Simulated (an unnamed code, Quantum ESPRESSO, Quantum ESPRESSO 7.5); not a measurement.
# Ballistic transmission: C4 chain between two Mo chains

Aim: the zero-bias transmission with pwcond for this junction: C4 chain between two Mo chains.

Method: plane-wave DFT, PBE, GBRV ultrasoft pseudopotentials (cross-check by the unnamed code with PAW datasets), in Quantum ESPRESSO 7.5.

**1. The structure**

The cell holds 18 atoms: 14 Mo and 4 C. Its edges and angles: a = 7.500 Å, b = 7.500 Å, c = 36.510 Å, α = 90.0°, β = 90.0°, γ = 90.0°. Regions: left lead, 7 atoms (7 Mo); channel, 4 atoms (4 C); right lead, 7 atoms (7 Mo). Vacuum lies along a and b. The structure is stacked along c, and the current runs across the ab planes.

**2. Ground state**

One periodic cell holds a stretch of lead, the junction and more lead; the atoms stay as built.

scf.in reads:

```
&control
  prefix = 'scf'
  outdir = './out'
  pseudo_dir = './pseudo'
  calculation = 'scf'
  tprnfor = .true.
/
&system
  ibrav = 0
  nat = 18
  ntyp = 2
  ecutwfc = 34
  ecutrho = 170
  occupations = 'smearing'
  smearing = 'mv'
  degauss = 0.01
/
&electrons
  conv_thr = 1e-07
  mixing_beta = 0.25
  electron_maxstep = 120
  mixing_mode = 'local-TF'
/
ATOMIC_SPECIES
  Mo  95.9500  mo_pbe_v1.uspp.F.UPF
  C   12.0110  c_pbe_v1.2.uspp.F.UPF
CELL_PARAMETERS angstrom
  7.50000000000000 0.00000000000000 0.00000000000000
  0.00000000000000 7.50000000000000 0.00000000000000
  0.00000000000000 0.00000000000000 36.50980000000000
ATOMIC_POSITIONS crystal
  Mo  0.500000000000 0.500000000000 0.000000000000
  Mo  0.500000000000 0.500000000000 0.061627289111
  Mo  0.500000000000 0.500000000000 0.123254578223
  Mo  0.500000000000 0.500000000000 0.184881867334
  Mo  0.500000000000 0.500000000000 0.246509156446
  Mo  0.500000000000 0.500000000000 0.308136445557
  Mo  0.500000000000 0.500000000000 0.369763734668
  C   0.500000000000 0.500000000000 0.417145533528
  C   0.500000000000 0.500000000000 0.450835118242
  C   0.500000000000 0.500000000000 0.487537592646
  C   0.500000000000 0.500000000000 0.521227177361
  Mo  0.500000000000 0.500000000000 0.568608976220
  Mo  0.500000000000 0.500000000000 0.630236265332
  Mo  0.500000000000 0.500000000000 0.691863554443
  Mo  0.500000000000 0.500000000000 0.753490843554
  Mo  0.500000000000 0.500000000000 0.815118132666
  Mo  0.500000000000 0.500000000000 0.876745421777
  Mo  0.500000000000 0.500000000000 0.938372710889
K_POINTS automatic
  1 1 3 0 0 0
```

Launch:

```sh
$ OMP_NUM_THREADS=1 mpirun -n 4 pw.x -nk 1 -in scf.in > scf.out
```

Log:

```text
Program PWSCF v.7.5 starts
[citation notice left out]

     Parallel version (MPI & OpenMP), running on       4 processor cores
     Number of MPI processes:                 4
     Threads/MPI process:                     1

     MPI processes distributed on     1 nodes
[...]
Current dimensions of program PWSCF are:
     Max number of different atomic species (ntypx) = 10
     Max number of k-points (npk) =  40000
     Max angular momentum in pseudopotentials (lmaxx) =  4
     Message from routine setup:
     using ibrav=0 with symmetry is DISCOURAGED, use correct ibrav instead

     R & G space division:  proc/nbgrp/npool/nimage =       4
     Subspace diagonalization in iterative solution of the eigenvalue problem:
     a serial algorithm will be used

     Parallelization info
     --------------------
     sticks:   dense  smooth     PW     G-vecs:    dense   smooth      PW
     Min         677     544    138               129689    92788   11794
     Max         678     545    139               129716    92803   11805
     Sum        2709    2177    553               518787   371177   47201

     Using Slab Decomposition

     bravais-lattice index     =            0
     lattice parameter (alat)  =      14.1729  a.u.
     unit-cell volume          =   13858.8943 (a.u.)^3
     number of atoms/cell      =           18
     number of atomic types    =            2
     number of electrons       =       212.00
     number of Kohn-Sham states=          127
     kinetic-energy cutoff     =      34.0000  Ry
     charge density cutoff     =     170.0000  Ry
     scf convergence threshold =      1.0E-07
     mixing beta               =       0.2500
     number of iterations used =            8  local-TF  mixing
     Exchange-correlation= SLA  PW   PBE  PBE
                           (   1   4   3   4   0   0   0)

     celldm(1)=  14.172946  celldm(2)=   0.000000  celldm(3)=   0.000000
     celldm(4)=   0.000000  celldm(5)=   0.000000  celldm(6)=   0.000000

     crystal axes: (cart. coord. in units of alat)
               a(1) = (   1.000000   0.000000   0.000000 )
               a(2) = (   0.000000   1.000000   0.000000 )
               a(3) = (   0.000000   0.000000   4.867973 )

     reciprocal axes: (cart. coord. in units 2 pi/alat)
               b(1) = (  1.000000  0.000000  0.000000 )
               b(2) = (  0.000000  1.000000  0.000000 )
               b(3) = (  0.000000  0.000000  0.205424 )

     PseudoPot. # 1 for Mo read from file:
     ./pseudo/mo_pbe_v1.uspp.F.UPF
     Pseudo is Ultrasoft + core correction, Zval = 14.0
     Generated by new atomic code, or converted to UPF format
     Using radial grid of  889 points,  6 beta functions with:
                l(1) =   0
                l(2) =   0
                l(3) =   1
                l(4) =   1
                l(5) =   2
                l(6) =   2
     Q(r) pseudized with  6 coefficients,  rinner =    1.000   1.000   1.000
                                                       1.000   1.000

     PseudoPot. # 2 for C  read from file:
     ./pseudo/c_pbe_v1.2.uspp.F.UPF
     Pseudo is Ultrasoft + core correction, Zval =  4.0
     Generated by new atomic code, or converted to UPF format
     Using radial grid of  721 points,  4 beta functions with:
                l(1) =   0
                l(2) =   0
                l(3) =   1
                l(4) =   1
     Q(r) pseudized with  8 coefficients,  rinner =    1.100   1.100   1.100

     atomic species   valence    mass     pseudopotential
     Mo               14.00    95.95000     Mo( 1.00)
     C                 4.00    12.01100     C ( 1.00)

      8 Sym. Ops. (no inversion) found

   Cartesian axes

     site n.     atom                  positions (alat units)
         1        Mo     tau(   1) = (   0.5000000   0.5000000   0.0000000  )
         2        Mo     tau(   2) = (   0.5000000   0.5000000   0.3000000  )
         3        Mo     tau(   3) = (   0.5000000   0.5000000   0.6000000  )
         4        Mo     tau(   4) = (   0.5000000   0.5000000   0.9000000  )
         5        Mo     tau(   5) = (   0.5000000   0.5000000   1.2000000  )
         6        Mo     tau(   6) = (   0.5000000   0.5000000   1.5000000  )
         7        Mo     tau(   7) = (   0.5000000   0.5000000   1.8000000  )
         8        C      tau(   8) = (   0.5000000   0.5000000   2.0306533  )
         9        C      tau(   9) = (   0.5000000   0.5000000   2.1946533  )
        10        C      tau(  10) = (   0.5000000   0.5000000   2.3733200  )
        11        C      tau(  11) = (   0.5000000   0.5000000   2.5373200  )
        12        Mo     tau(  12) = (   0.5000000   0.5000000   2.7679733  )
        13        Mo     tau(  13) = (   0.5000000   0.5000000   3.0679733  )
        14        Mo     tau(  14) = (   0.5000000   0.5000000   3.3679733  )
        15        Mo     tau(  15) = (   0.5000000   0.5000000   3.6679733  )
        16        Mo     tau(  16) = (   0.5000000   0.5000000   3.9679733  )
        17        Mo     tau(  17) = (   0.5000000   0.5000000   4.2679733  )
        18        Mo     tau(  18) = (   0.5000000   0.5000000   4.5679733  )

     number of k points=     2  Marzari-Vanderbilt smearing, width (Ry)=  0.0100
                       cart. coord. in units 2pi/alat
        k(    1) = (   0.0000000   0.0000000   0.0000000), wk =   0.6666667
        k(    2) = (   0.0000000   0.0000000   0.0684748), wk =   1.3333333

     Dense  grid:   518787 G-vectors     FFT dimensions: (  60,  60, 288)

     Smooth grid:   371177 G-vectors     FFT dimensions: (  54,  54, 270)

     Estimated max dynamical RAM per process >     643.57 MB

     Estimated total dynamical RAM >       2.51 GB

     Check: negative core charge=   -0.000002

     Initial potential from superposition of free atoms

     starting charge     211.9849, renormalised to     212.0000

     negative rho (up, down):  1.304E-02 0.000E+00
     Starting wfcs are  198 randomized atomic wfcs

     total cpu time spent up to now is        4.9 secs

     per-process dynamical memory:   174.8 Mb

     Self-consistent Calculation

     iteration #  1     ecut=    34.00 Ry     beta= 0.25
     Davidson diagonalization with overlap
     ethr =  1.00E-02,  avg # of iterations =  2.0

     negative rho (up, down):  3.321E-03 0.000E+00

     total cpu time spent up to now is       14.1 secs

     total energy              =   -1992.33175098 Ry
     estimated scf accuracy    <       5.64274123 Ry

     iteration #  2     ecut=    34.00 Ry     beta= 0.25
[...]
total energy              =   -1991.42565728 Ry
     estimated scf accuracy    <       0.00177946 Ry

     iteration # 12     ecut=    34.00 Ry     beta= 0.25
[...]
negative rho (up, down):  4.521E-03 0.000E+00

[...]
total energy              =   -1991.42631740 Ry
     estimated scf accuracy    <       0.00112970 Ry

     iteration # 13     ecut=    34.00 Ry     beta= 0.25
[...]
negative rho (up, down):  9.707E-03 0.000E+00

[...]
total energy              =   -1991.42665376 Ry
     estimated scf accuracy    <       0.00079354 Ry

     iteration # 14     ecut=    34.00 Ry     beta= 0.25
[...]
negative rho (up, down):  1.151E-02 0.000E+00

[...]
total energy              =   -1991.42669504 Ry
     estimated scf accuracy    <       0.00034309 Ry

[...]
iteration # 19     ecut=    34.00 Ry     beta= 0.25
[...]
negative rho (up, down):  1.485E-02 0.000E+00

[...]
total energy              =   -1991.42672017 Ry
     estimated scf accuracy    <       0.00011389 Ry

     iteration # 20     ecut=    34.00 Ry     beta= 0.25
[...]
negative rho (up, down):  1.584E-02 0.000E+00

[...]
total energy              =   -1991.42671494 Ry
     estimated scf accuracy    <       0.00005924 Ry

     iteration # 21     ecut=    34.00 Ry     beta= 0.25
[...]
negative rho (up, down):  1.515E-02 0.000E+00

[...]
total energy              =   -1991.42671963 Ry
     estimated scf accuracy    <       0.00000983 Ry

     iteration # 22     ecut=    34.00 Ry     beta= 0.25
[...]
negative rho (up, down):  1.524E-02 0.000E+00

[...]
total energy              =   -1991.42672065 Ry
     estimated scf accuracy    <       0.00000258 Ry

     iteration # 23     ecut=    34.00 Ry     beta= 0.25
[...]
negative rho (up, down):  1.514E-02 0.000E+00

[...]
total energy              =   -1991.42672102 Ry
     estimated scf accuracy    <       0.00000108 Ry

     iteration # 24     ecut=    34.00 Ry     beta= 0.25
[...]
negative rho (up, down):  1.494E-02 0.000E+00

[...]
total energy              =   -1991.42672141 Ry
     estimated scf accuracy    <       0.00000060 Ry

     iteration # 25     ecut=    34.00 Ry     beta= 0.25
[...]
negative rho (up, down):  1.491E-02 0.000E+00

[...]
total energy              =   -1991.42672154 Ry
     estimated scf accuracy    <       0.00000019 Ry

     iteration # 26     ecut=    34.00 Ry     beta= 0.25
[...]
negative rho (up, down):  1.484E-02 0.000E+00

[...]
End of self-consistent calculation

          k = 0.0000 0.0000 0.0000 ( 46345 PWs)   bands (ev):

   -62.7585 -62.7296 -62.6946 -62.6504 -62.5943 -62.5265 -62.4368 -62.3520
   -62.2676 -62.1770 -62.0989 -62.0350 -61.9876 -61.9655 -38.6931 -38.5785
   -38.4030 -38.1614 -37.8570 -37.4988 -37.0526 -36.7312 -36.7312 -36.7090
   -36.7090 -36.6809 -36.6809 -36.6466 -36.6466 -36.6241 -36.6054 -36.6054
   -36.5560 -36.5560 -36.5029 -36.5029 -36.4345 -36.4345 -36.3578 -36.3578
   -36.2958 -36.2958 -36.2406 -36.2406 -36.2054 -36.1959 -36.1959 -36.1636
   -36.1636 -36.1498 -36.1498 -35.7518 -35.3433 -34.9942 -34.7259 -34.5648
   -17.1490 -15.5420 -12.4513  -7.8698  -7.6085  -6.4157  -6.4157  -5.8079
    -5.3487  -5.2358  -5.2358  -4.9970  -4.9970  -4.7308  -4.7308  -4.6387
    -4.5853  -4.5853  -4.0028  -4.0028  -3.8543  -3.8543  -3.7882  -3.0885
    -3.0080  -3.0080  -2.9961  -2.9120  -2.8640  -2.8640  -2.7838  -2.6056
    -2.5385  -2.5152  -2.4800  -2.4572  -2.3811  -2.3594  -2.2577  -2.2484
    -2.2282  -2.2029  -2.0858  -2.0674  -1.8971  -1.8807  -1.8185  -1.8185
    -1.8049  -1.7054  -1.7054  -1.7011  -1.6868  -1.5082  -1.4730  -1.4614
    -1.2317  -1.2168  -1.2077  -0.9844  -0.9777  -0.9701  -0.7697  -0.7650
    -0.6048  -0.6048  -0.5862  -0.5835  -0.5157  -0.5157  -0.4464

          k = 0.0000 0.0000 0.0685 ( 46424 PWs)   bands (ev):

   -62.7585 -62.7296 -62.6947 -62.6504 -62.5943 -62.5265 -62.4368 -62.3520
   -62.2676 -62.1770 -62.0989 -62.0350 -61.9876 -61.9655 -38.6931 -38.5785
   -38.4030 -38.1614 -37.8570 -37.4988 -37.0526 -36.7312 -36.7312 -36.7090
   -36.7090 -36.6809 -36.6809 -36.6467 -36.6467 -36.6241 -36.6054 -36.6054
   -36.5560 -36.5560 -36.5029 -36.5029 -36.4345 -36.4345 -36.3578 -36.3578
   -36.2958 -36.2958 -36.2406 -36.2406 -36.2054 -36.1959 -36.1959 -36.1637
   -36.1637 -36.1498 -36.1498 -35.7518 -35.3433 -34.9942 -34.7260 -34.5648
   -17.1490 -15.5420 -12.4513  -7.8699  -7.6084  -6.4157  -6.4157  -5.8103
    -5.3418  -5.2382  -5.2382  -4.9708  -4.9708  -4.8131  -4.8131  -4.6492
    -4.4621  -4.4621  -4.1902  -4.1902  -3.7750  -3.6306  -3.6306  -3.2854
    -3.2854  -3.0887  -2.9961  -2.9222  -2.7876  -2.6052  -2.5630  -2.5630
    -2.5385  -2.5152  -2.4800  -2.4572  -2.3811  -2.3594  -2.2493  -2.2485
    -2.2282  -2.2023  -2.1604  -2.1604  -2.0857  -2.0674  -1.8972  -1.8808
    -1.8121  -1.7010  -1.6867  -1.5098  -1.4732  -1.4615  -1.3571  -1.3571
    -1.2186  -1.2166  -1.2076  -0.9845  -0.9778  -0.9692  -0.9445  -0.9445
    -0.7696  -0.7650  -0.5864  -0.5836  -0.4472  -0.4457  -0.3598

     the Fermi energy is    -1.7076 ev

!    total energy              =   -1991.42672156 Ry
     estimated scf accuracy    <       0.00000005 Ry
     smearing contrib. (-TS)   =      -0.00098086 Ry
     internal energy E=F+TS    =   -1991.42574071 Ry

     The total energy is F=E-TS. E is the sum of the following terms:
     one-electron contribution =   -2929.90061321 Ry
     hartree contribution      =    1428.53476351 Ry
     xc contribution           =    -282.84349127 Ry
     ewald contribution        =    -207.21639973 Ry

     convergence has been achieved in  26 iterations

     negative rho (up, down):  1.484E-02 0.000E+00

     Forces acting on atoms (cartesian axes, Ry/au):

     atom    1 type  1   force =     0.00000000    0.00000000    0.02053386
     atom    2 type  1   force =     0.00000000    0.00000000   -0.01115906
     atom    3 type  1   force =     0.00000000    0.00000000   -0.00787365
     atom    4 type  1   force =     0.00000000    0.00000000    0.03338337
     atom    5 type  1   force =     0.00000000    0.00000000   -0.06882517
     atom    6 type  1   force =     0.00000000    0.00000000    0.11190935
     atom    7 type  1   force =     0.00000000    0.00000000   -0.38177275
     atom    8 type  2   force =     0.00000000    0.00000000    0.11064714
     atom    9 type  2   force =     0.00000000    0.00000000    0.23720115
     atom   10 type  2   force =     0.00000000    0.00000000   -0.23718945
     atom   11 type  2   force =     0.00000000    0.00000000   -0.11086931
     atom   12 type  1   force =     0.00000000    0.00000000    0.38161156
     atom   13 type  1   force =     0.00000000    0.00000000   -0.11189456
     atom   14 type  1   force =     0.00000000    0.00000000    0.06911568
     atom   15 type  1   force =     0.00000000    0.00000000   -0.03330778
     atom   16 type  1   force =     0.00000000    0.00000000    0.00777561
     atom   17 type  1   force =     0.00000000    0.00000000    0.01121573
     atom   18 type  1   force =     0.00000000    0.00000000   -0.02050171

     Total force =     0.682959     Total SCF correction =     0.000397

[...]
=------------------------------------------------------------------------------=
   JOB DONE.
=------------------------------------------------------------------------------=
```

Run time: 4 min. Hardware: 4 MPI ranks of Arm Neoverse V2, shared host; peak memory 2.5 GiB.

This step gave:

```
free energy  : -27094.7409 eV
Fermi energy : -1.708 eV
```

The program's own clock; routines nest. Time by routine:

```tsv
routine	wall time (s)	calls
PWSCF	238.6	1
electrons	231.4	1
c_bands	166	26
cegterg	163.3	52
h_psi	97	225
fftw	74.89	35694
vloc_psi	65.22	225
sum_band	35.51	26
calbec	23.52	285
mix_rho	15.54	26
add_vuspsi	15.5	225
h_psi:calbec	15.49	225
s_psi	15.46	225
newd	12.43	27
```

The run needed 26 iterations to bring the estimated error under 1e-07 Ry; the largest force on any atom, held or free, is 9.82 eV/Å.

(Part 1 of 4 ends here.)

[Logs are printed without paths, hosts, clocks, repeated set-up lines and the standing remarks that a program may print on its own settings, such as how far it seeks lower states.]

[Hosts, paths, dates, database ids (printed as entryN), source tags and the programs' standing remarks are cut or masked in the printed files.]

[Maps of the electrostatic potential energy from the unnamed code leave out the sawtooth potential of an applied field or a dipole correction, so their vacuum need not be flat; planar profiles and work functions include it.]
